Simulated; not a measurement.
Quadrupolar parameters in WO₃ under strain

The cell is a COD entry, relaxed with PBE at fixed cell and then changed (z compressed by 1 %, ions relaxed).

```
W O
1.0
     5.28850    0.00000    0.00000
     0.00000    5.28850    0.00000
     0.00000    0.00000    7.78397
W O
4 12
Direct
  0.50000 0.00000 0.27979
  0.00000 0.50000 0.22021
  0.00000 0.50000 0.72021
  0.50000 0.00000 0.77979
  0.20985 0.79015 0.25000
  0.70985 0.70985 0.25000
  0.79015 0.20985 0.25000
  0.29015 0.29015 0.25000
  0.29015 0.70985 0.75000
  0.79015 0.79015 0.75000
  0.70985 0.29015 0.75000
  0.20985 0.20985 0.75000
  0.50000 0.00000 0.00641
  0.00000 0.50000 0.49359
  0.00000 0.50000 0.99359
  0.50000 0.00000 0.50641
```

Sites (sets of like atoms) are named by element and the number of their first atom in this list.

Level of theory: DFT, PBE, plane waves and PAW, scalar-relativistic, 420 eV cutoff, Γ-centred 5×5×3 k-points, Fermi–Dirac smearing 0.02 eV.

V_zz is the principal component of the electric field gradient with the largest magnitude, η = (V_xx − V_yy)/V_zz and C_Q = eQV_zz/h. Directions are in the Cartesian axes of the cell vectors above, for the atom listed; none is given where the gradient is under 0.02 or η is above 0.95.

```tsv
site	first atom	first shell	V_zz (10²¹ V/m²)	η	direction of V_zz (x, y, z)
W	1	6 O at 1.76–2.13 Å	10.62	0.00	0.00 0.00 1.00
O5	5	2 W at 1.91 Å, angle 162°	4.46	0.44	0.70 0.70 -0.09
O13	13	2 W at 1.76–2.13 Å, angle 180°	1.78	0.00	0.00 0.00 1.00
```

An axis of threefold or higher order runs through W and O13, so V_zz lies along it and η is zero.

Without spin–orbit coupling the gradients at and beside W can be off by some per cent, at some sites by more.

Timing: the run behind this (16 atoms in its input) took 18 s (wall time) on 4 threads of Intel Xeon Platinum 8259CL (Skylake/Cascade Lake), with a peak memory of 0.86 GiB. The command was `dft run input.yaml --threads 4 --pin off --max-ram 8192MiB --backend cpu --events-out ev --progress --plain --runs-dir out`. The host was shared, so the time is rough. The program was a development build.
